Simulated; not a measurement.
Runs of the program on AgAu. It takes space group Fm-3m (No. 225, cubic). The conventional cell has a = 5.168 Å, b = 5.168 Å, c = 5.168 Å, α = 90.00°, β = 90.00°, γ = 90.00°. Ag (site symmetry m-3m) has 6 Au at 2.58 Å as nearest neighbours. Au (site symmetry m-3m) has 6 Ag at 2.58 Å as nearest neighbours. The cell was built by a generator and needn't be a form met in nature.

| task | level | cell | cutoff (eV) | gap on the mesh (eV) | pressure (GPa) | relaxed volume (Å³/atom) |
| --- | --- | --- | --- | --- | --- | --- |
| relaxation of cell and atoms | HSEsol | relaxed | 420 | none | 0.0 | 19.75 |
| single point | r2SCAN50 | as given | 500 | none | (b) | - |
| single point | r2SCAN0 | as given | 500 | none | (a) | - |
| single point | r2SCANh | as given | 500 | none | 23.8 | - |
| relaxation of cell and atoms | HF | relaxed | 420 | none | 0.0 | 25.00 |

Alike in all rows: potentials or basis built-in PAW; no spin polarisation; k mesh 5 × 5 × 5; smearing fermi-dirac 0.05 eV; the mesh is coarse, so values aren't converged.

Question: Estimate the missing entries.

Answer: (a) 23.6; (b) 23.3.

Caveats: all runs use coarse meshes; the PAW data sets come from PBE, with cores solved anew for the run's functional, which leaves a small shift of forces and pressure; so large a pressure means that the cell lies far from this level's equilibrium, or that cutoff or potentials fall short (some runs); the thresholds are loose for stress (some runs); the plane-wave basis is chosen anew once the cell has moved, so the energies of steps on either side of that aren't comparable (some runs); the volume moved by over 15 % (some runs).

A k mesh can miss the band edges, and the runs leave out spin-orbit coupling on Ag, Au.

A gap of «none» marks a metal or a gap under the smearing width.

Wall times with 2 atoms in the input: r2SCAN0 single point, 15 s; r2SCAN50 single point, 24 s; r2SCANh single point, 38 s; HSEsol cell relaxation, 67 s; HF cell relaxation, 1.9 min. They ran on one NVIDIA H100 GPU, with 2 threads of AMD EPYC 7R13 (Zen 3). Each time covers all that its run computed. The hosts were shared, so the times are rough. The program was a development build.
